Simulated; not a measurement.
Method: DFT PBE, scalar-relativistic, plane waves, PAW. Settings: cutoff 420 eV, Γ-centred meshes spaced at most about 0.3 Å⁻¹, and about 0.25 Å⁻¹ or finer for metals (2π included), Gaussian smearing. No spin polarisation.

These are static total energies at zero pressure.

Question: Order these relaxed structures of Hf5Te by energy, lowest first, with the energy over the lowest of them.
A. Space group P4/mmm (No. 123), tetragonal, a = 6.821 Å, c = 3.376 Å. Around Hf on a site of symmetry m2m lie 2 Hf at 2.91 Å, 2 Te at 2.97 Å and 6 Hf at 3.36–3.46 Å; Hf on a site of symmetry 4/mmm is surrounded by 8 Hf at 2.91 Å and 2 Hf at 3.38 Å; around Te lie 8 Hf at 2.97 Å and 2 Te at 3.38 Å.
B. Space group F-43m (No. 216), cubic, a = 8.273 Å. Around Hf on a site of symmetry -43m lie 12 Hf at 3.42 Å and 4 Te at 3.58 Å; Hf on a site of symmetry 3m has 6 Hf at 2.86–2.99 Å, 3 Hf at 3.42 Å and 3 Te at 3.44 Å; around Te lie 16 Hf at 3.44–3.58 Å.
C. Space group P6/mmm (No. 191), hexagonal, a = 5.976 Å, c = 4.908 Å. Hf on a site of symmetry mmm is surrounded by 8 Hf at 2.99–3.00 Å and 4 Te at 3.87 Å; Hf on a site of symmetry -6m2 is surrounded by 6 Hf at 3.00 Å, 3 Hf at 3.45 Å and 3 Te at 3.45 Å; Te is surrounded by 6 Hf at 3.45 Å and 12 Hf at 3.87 Å.

Answer: B (0 meV/atom), A (103 meV/atom), C (248 meV/atom). Forms: B F-43m; A P4/mmm; C CaCu5 type, P6/mmm. Counting Hf atoms around Te (those within 1.25 times the shortest such distance or 1.15 times the sum of covalent radii; a plus sign parts nearer from farther groups): B has Te 16; A has Te 8; C has Te 6+12. All come from invented guesses. The lowest form computed isn't among them: it has space group R-3m (No. 166), 23.0 Å³/atom and lies 0.32 eV/atom below the best shown. Even the lowest of the cells shown lies +0.34 eV/atom against the elements.

Spin–orbit coupling, which can matter for Hf and Te, is left out. Cells relaxed within their symmetry can be saddle points. Some structure types and database cells were kept out of the candidates from the start, so a known form may be missing.
